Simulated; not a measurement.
An unnamed-code input:

```yaml
crystal:
  lattice:
    - [0.0, 2.6468509226, 2.6468509226]
    - [2.6468509226, 0.0, 2.6468509226]
    - [2.6468509226, 2.6468509226, 0.0]
  atoms:
    - { symbol: Na, position: [0.0, 0.0, 0.0] }
hamiltonian:
  xc: hse06
  pseudopotentials:
    kind: paw
    paw:
      Na: "pseudopotentials/Na.paw"
basis:
  ecutwfc: 420
  fft_grid_basis: typed
kpoints:
  mp_grid: { grid: [5, 5, 5], shift: [0, 0, 0] }
magnetization:
  spin_polarized: false
scf:
  occupations: { method: fermi_dirac, width: 0.1 }
output:
  write_density: true
  write_potential: true
  elf: true
  volumetric_format: npy
```

and its output:

```
Engine: dft, aarch64-unknown-linux-gnu
Pseudopotentials: kind: paw
Pseudopotential: Na, paw, valence charge 9, recommended cutoff 420 eV (normal) 
Functional definition: HSE06
  parameter a = 0.25
  parameter omega = 0.11/bohr
  exchange = pbe_x - a*pbe_x_sr(omega) + a*exact_x_sr(omega)
  correlation = pbe_c
Crystal: 1 atoms, lattice volume = 37.087 Å³
Basis set: ecut = 420 eV, 725 PW (Γ)
Bands: 9, of which v1, the nominal top of the filled ones, is band 5 counted from 1 (4 counted from 0)
Symmetry: 48 space group operations
Space group: Fm-3m (ITA 225), of the structure as read, at distance tolerance 3.3e-5 Å
k-points: 10 of 125
Non-local potential: Na, projectors of the file, l = 0: 3, l = 1: 2, l = 2: 1
PAW form: soft (Blöchl's): semilocal exchange-correlation on the pseudo side does not see the compensation charge
PAW frozen core: Na, regenerated for the run's functional, and the local potential with it (the file was generated under x = pbe(κ = 0.804, μ = 0.2195149727645171), c = pbe(β = 0.06672455060314922))
PAW one-centre angular grid: Na, 110 points (default); XC on 96 Gauss nodes
Initial density: superposition of atomic densities (neutral atoms: chi_scale 0, normalization atom), corrected by the library's trained network
Initial wavefunctions: pseudopotential atomic-orbital guess
Functional: x = pbe(κ = 0.804, μ = 0.2195149727645171), c = pbe(β = 0.06672455060314922), warm-up for x = pbe(κ = 0.804, μ = 0.2195149727645171) + 0.25 (exact − pbe) at short range (hse, ω = 0.20786987370883472 Å⁻¹), c = pbe(β = 0.06672455060314922); HSE06 as pw.x's `hse` composes it (authors' and Libxc's form: `xc: wpbeh`)
SCF iter   1: F=—  HF=-1486.465452 eV  |F-HF|=—  |Δ(HF+E_count)|=         —  Δρ=2.60e-4  dr2=1.28e-5  ethr=1.77e-3  ⟨swp⟩=8.3  Hψ=452  notcnv=0
SCF iter   2: F=—  HF=-1486.465557 eV  |F-HF|=—  |Δ(HF+E_count)|=   1.05e-4  Δρ=7.91e-5  dr2=2.05e-6  ethr=1.42e-7  ⟨swp⟩=3.9  Hψ=216  notcnv=0
iter 3 solved again at ethr=1.84e-9 eV; its pass at ethr=2.28e-8 eV (dr2=1.65e-7 eV) is discarded
SCF iter   3: F=—  HF=-1486.465579 eV  |F-HF|=—  |Δ(HF+E_count)|=   2.17e-5  Δρ=2.96e-5  dr2=1.59e-7  ethr=1.84e-9  ⟨swp⟩=2.0  Hψ=298  notcnv=0
SCF iter   4: F=—  HF=-1486.465579 eV  |F-HF|=—  |Δ(HF+E_count)|=   2.56e-7  Δρ=2.62e-6  dr2=1.13e-9  ethr=1.76e-9  ⟨swp⟩=3.0  Hψ=188  notcnv=0
SCF iter   5: F=-1486.465579 eV  HF=-1486.465579 eV  |F-HF|=9.64e-11  |Δ(HF+E_count)|=  4.46e-10  Δρ=6.29e-7  dr2=5.82e-11  ethr=1.25e-11  ⟨swp⟩=3.0  Hψ=188  notcnv=0
SCF 1 converged in 5 iterations: F = -1486.465579 eV  dr2 = 5.82e-11
Initial density: handed on by an earlier stage of this run
Initial wavefunctions: those handed on with the density
Functional: x = pbe(κ = 0.804, μ = 0.2195149727645171) + 0.25 (exact − pbe) at short range (hse, ω = 0.20786987370883472 Å⁻¹), c = pbe(β = 0.06672455060314922); HSE06 as pw.x's `hse` composes it (authors' and Libxc's form: `xc: wpbeh`)
Exchange kernel: α = 0.2500, screened, ω = 0.2079 Å⁻¹, Wigner–Seitz truncation, v(0) = 1041.3438 eV·Å³, q-mesh 5×5×5, nearest image of the exchange supercell L = 18.72 Å, pair-density grid 15×15×15, without the augmentation charges, whose exchange is taken in its separable form by FFT convolution over the k-point mesh (sized by the pseudopotential files, 24×24×24 at the most), smooth part of the exact exchange by density-matrix convolution
Frozen-core exchange: fock
iter 1 solved again at ethr=4.76e-5 eV; its pass at ethr=1.00e-1 eV (dr2=4.28e-3 eV) is discarded
SCF iter   1: F=—  HF=-1486.608835 eV  |F-HF|=—  |Δ(HF+E_count)|=         —  Δρ=4.87e-3  dr2=4.57e-3  ethr=4.76e-5  ⟨swp⟩=3.5  Hψ=404  notcnv=0
SCF iter   2: F=—  HF=-1486.605677 eV  |F-HF|=—  |Δ(HF+E_count)|=   3.16e-3  Δρ=7.28e-4  dr2=1.87e-4  ethr=4.61e-5  ⟨swp⟩=3.0  Hψ=179  notcnv=0
SCF iter   3: F=—  HF=-1486.606478 eV  |F-HF|=—  |Δ(HF+E_count)|=   8.01e-4  Δρ=5.02e-4  dr2=5.17e-5  ethr=1.24e-6  ⟨swp⟩=3.1  Hψ=184  notcnv=0
SCF iter   4: F=—  HF=-1486.606454 eV  |F-HF|=—  |Δ(HF+E_count)|=   2.40e-5  Δρ=8.11e-5  dr2=1.30e-6  ethr=5.55e-7  ⟨swp⟩=3.0  Hψ=179  notcnv=0
SCF iter   5: F=-1486.606454 eV  HF=-1486.606454 eV  |F-HF|=8.31e-9  |Δ(HF+E_count)|=   4.35e-7  Δρ=6.11e-6  dr2=1.28e-7  ethr=1.31e-8  ⟨swp⟩=3.0  Hψ=196  notcnv=0  defer=4
SCF 2 stopped early in 5 iterations: F = -1486.606454 eV  dr2 = 1.28e-7
hybrid outer 1: dexx = +7.601e-4 eV, tail = 5.18e-6 eV
Exchange kernel: α = 0.2500, screened, ω = 0.2079 Å⁻¹, Wigner–Seitz truncation, v(0) = 1041.3438 eV·Å³, q-mesh 5×5×5, nearest image of the exchange supercell L = 18.72 Å, pair-density grid 15×15×15, without the augmentation charges, whose exchange is taken in its separable form by FFT convolution over the k-point mesh (sized by the pseudopotential files, 24×24×24 at the most), smooth part of the exact exchange by density-matrix convolution
Frozen-core exchange: fock
SCF iter   1: F=—  HF=-1486.606379 eV  |F-HF|=—  |Δ(HF+E_count)|=         —  Δρ=5.00e-5  dr2=4.06e-7  ethr=2.88e-7  ⟨swp⟩=3.9  Hψ=233  notcnv=0
iter 2 solved again at ethr=1.37e-11 eV; its pass at ethr=4.33e-9 eV (dr2=1.23e-9 eV) is discarded
SCF iter   2: F=-1486.606379 eV  HF=-1486.606379 eV  |F-HF|=1.93e-9  |Δ(HF+E_count)|=   2.42e-7  Δρ=3.52e-6  dr2=4.73e-9  ethr=1.37e-11  ⟨swp⟩=2.8  Hψ=361  notcnv=0  defer=1
SCF 3 converged in 2 iterations: F = -1486.606379 eV  dr2 = 4.73e-9
hybrid outer 2: dexx = +3.880e-8 eV, tail = 1.60e-8 eV, Δε = 2.65e-3 eV (about 2.32e-4 eV left of the loop's levels)
hybrid SCF converged: 2 outer / 7 inner (+5 warm-up), last move |dexx| = 3.88e-8 eV, tail = 1.60e-8 eV
Stability not checked: this state was not tested for a lower state beside it, because the functional holds exact exchange (a hybrid, or Hartree-Fock), whose exchange loop this test does not read (fock_operator; see scf.lower_state_search)
Free energy (F): -1486.606379 eV
Frozen-core exchange: fock
Harris-Foulkes:  -1486.606379 eV  (|F-HF|=1.93e-9)
Internal energy: -1486.599332 eV  (E = F + TS)
E sigma→0 (E₀):  -1486.602856 eV
Entropy (-TS):   -0.007047 eV (-7.047 meV/atom)
Fermi energy:    1.964044 eV
--- Per-component energies (eV) ---
  E_band       = -268.334425
  E_kinetic    = 120.476223
  E_local      = -1445.249460  (includes V_loc(G=0)·N_el)
  E_nonlocal   = 115.310398
  E_hartree    = 529.569315
  E_xc         = -30.991512
  E_vxc        = -39.405942  (∫ρ·V_xc dr)
  E_exx        = -42.510705  (= α·E_x^exact, valence–valence)
  E_paw        = -228.074009  (= ΣΔE_a)
  E_vpaw       = 6.418752  (= ΣTr[D̂ρ^β])
  E_aug_tail   = -0.000028  (compensation charges beyond the density's cutoff)
  E_ewald      = -505.095642
  E_core_change = -0.033912  (= ΣΔE_core)
  E_smearing   = -0.007047  (= −TS)
  E_closure    = 0.000000  (closes the sum)
  Σ components = -1486.606379   (vs F -1486.606379, Δ=0.00e0)
--- Band table (eV; the first three rows and the last of 10) ---
  k-point 0: bands = ["-55.9490", "-26.0939", "-26.0939", "-26.0939", "-2.1110", "13.3923", "13.3923"]
  k-point 1: bands = ["-55.9484", "-26.1054", "-26.0954", "-26.0954", "-1.3169", "8.8834", "12.6856"]
  k-point 2: bands = ["-55.9475", "-26.1237", "-26.0977", "-26.0977", "0.9756", "4.5043", "12.3823"]
  k-point 9: bands = ["-55.9469", "-26.1184", "-26.1106", "-26.1034", "2.8598", "5.8153", "6.4263"]
  guard bands above this table: 2 of the run's 9 bands. The solve was not asked for them (output.publish_guard_bands: true or output.eigenvalues: true publishes all)
```

Command:

```sh
dft run input.yaml --threads 4 --pin off --max-ram 8192MiB --backend cpu --events-out ev --progress --plain --runs-dir out
```

On 4 threads of Arm Neoverse V1 (shared host) this took about 1.9 s of wall time and 5.4 s of CPU time, with 0.48 GiB at the peak.
